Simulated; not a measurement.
The elements of this relaxed trial crystal are hidden behind letters.

```
lattice vectors (Å)
   3.7299    0.0000    0.0000
  -1.8649    3.2302    0.0000
   0.0000    0.0000   13.9305
fractional positions
X 0.0000 0.0000 0.0000
X 0.6667 0.3333 0.2359
X 0.3333 0.6667 0.7641
X 0.6667 0.3333 0.5881
X 0.3333 0.6667 0.4119
Z 0.6667 0.3333 0.8822
Z 0.3333 0.6667 0.1178
```

Method: DFT PBE, scalar-relativistic, plane waves, PAW. Cutoff 420 eV, Γ-centred 12×12×4 mesh (7-atom cell), Gaussian smearing of 0.10 eV, no spin polarisation.

| Property | Result |
| --- | --- |
| Space group | P-3m1 (No. 164) |
| Conventional cell | a = 3.730 Å, c = 13.930 Å |
| Volume per atom | 23.98 Å³ |
| Density | 2.77 g/cm³ |
| Formation energy | −0.53 eV/atom |
| Gap on the 12×12×4 mesh of the 7-atom cell | 0 eV (a metal) |

Energies are uncorrected and count from the elements' standard states at the same level.

Question: X is an s-block element of period 3 and Z is a p-block element of period 4. Which elements are they?

Answer: X = Mg, Z = Se, so the formula is Mg5Se2. Density times volume gives a mean mass of 2.77 × 23.98/1.6605 = 40.0 u per atom, and this set has 39.9 u. Among the elements that the hints allow, noble gases aside, only these give it. Around Mg on a site of symmetry -3m lie 6 Se at 2.71 Å; around Mg on a site of symmetry 3m lie 3 Se at 2.71 Å and 3 Mg at 3.26 Å; around Se lie 6 Mg at 2.71 Å, 9 Se at 3.73–3.92 Å and 1 Mg at 4.10 Å; 1 more site not described.

A later test with randomly moved atoms came back to the same energy, though modes that don't fit the test's cell weren't probed. Another cell of the same search, in R-3m, lies 19 meV/atom lower, so this cell isn't the stable form at this level.

Time and hardware: 3 of the runs behind this (PBE cell relaxation; inputs of 7 atoms) took 14 s to 4.2 min of wall time each, on one thread of Intel Xeon 6975P-C (Granite Rapids). Launch command: `dft run input.yaml --threads 1 --pin off --max-ram 2560MiB --backend cpu --events-out ev --progress --plain --runs-dir out`. The hosts were shared, and the program was a development build.
